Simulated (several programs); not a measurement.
**Many methods on one cell: BiB2P (ordering on zincblende)**

BiB2P, ordered on the zincblende lattice (R3m) with 4 atoms a cell, relaxed with r2SCAN in the unnamed code, was computed with several methods. Space group R3m (No. 160), trigonal; a = 3.545 Å, c = 17.534 Å in the conventional setting, 15.90 Å³ an atom. P is surrounded by 4 B at 1.92–2.13 Å; Bi is surrounded by 4 B at 2.25–2.39 Å and 6 Bi at 3.54 Å; B is surrounded by 3 P at 2.13 Å and 1 Bi at 2.39 Å; B is surrounded by 1 P at 1.92 Å and 3 Bi at 2.25 Å. Spin-unpolarised throughout. Whether this structure exists isn't addressed.

```xyz
4
Lattice="1.7723 1.0232 5.8446 -1.7723 1.0232 5.8446 0.0000 -2.0465 5.8446" Properties=species:S:1:pos:R:3 pbc="T T T"
P     0.0000    0.0000    0.0498
Bi    0.0000    0.0000    8.7534
B     0.0000    0.0000   11.1482
B     0.0000    0.0000    1.9657
```

Gaps and times are for a single point on this cell; volume and bulk modulus come from each method's own relaxation or energy curve at fixed shape, which is too stiff where a cell has free coordinates or axes. Times are rough, from shared hosts (Arm Neoverse V1; Arm Neoverse V2), and each method has its own mesh and cell size. A double dagger marks a value from a curve with shape and coordinates held. PM6 (MOPAC), PM7 (MOPAC), GFN1-xTB (tblite), GFN2-xTB (tblite) treat a cluster of cells at its zone centre, which samples few k points: where these miss a band edge, the gap comes out too large for that reason alone. Gaps from k meshes are read at a limited set of points (mesh, symmetry points, PBE's band edges), so each method's own least gap may be somewhat smaller. xTB and the PM methods were fitted mostly to molecules, and can miss a solid's gap by electronvolts. Minimal bases can be far off for gaps. Times of the plane-wave ladder aren't listed, since it ran on unlike processors and cards. d marks a direct gap, i an indirect one (no mark: not told apart), a dash a value that wasn't computed or didn't pass its checks.

```tsv
method	kind	gap (eV)	own volume (Å³/atom)	bulk modulus (GPa)	atoms computed	processor time
light PBE (260 eV and a coarse mesh)	light plane-wave	0.02	–	–	4	1.4 s
GFN1-xTB (tblite)	tight binding	0	16.00‡	109‡	cluster	–
GFN2-xTB (tblite)	tight binding	1.25	15.72‡	118‡	cluster	–
PBE	semilocal	0.01	16.08	108‡	4	–
PBE/single zeta (GPAW)	small basis	0.46 i	–	–	4	–
PM6 (MOPAC)	semi-empirical	4.12	–	–	cluster	–
r2SCAN	semilocal	0.09 i	15.90	116‡	4	–
PBE/SZV (CP2K)	small basis	1.10 i	16.98‡	105‡	4	–
PM7 (MOPAC)	semi-empirical	4.59	–	–	cluster	–
PBE/DZVP (CP2K)	small basis	0.07 i	16.20‡	107‡	4	–
PBE+SOC	semilocal	overlap 0.12	–	–	4	–
HSE06	hybrid	0.49 i	–	–	4	–
```

Against HSE06 (0.49 eV) and with closed or daggered gaps left aside, the nearest gap at the points sampled is that of PBE/single zeta (GPAW) (-0.03 eV) and the farthest that of PM7 (MOPAC) (+4.10 eV). HSE06 is only a yardstick of convenience, and nearness to it can be luck.

Volumes against r2SCAN's: PBE +1.2 %.

With PBE the bands overlap or touch, or nearly. Semilocal functionals can close a real gap, so this doesn't show a metal; small gaps of other methods may in turn close between the points read or with spin-orbit coupling, and the solid may be a semimetal.

Only the rows marked +SOC include spin-orbit coupling.
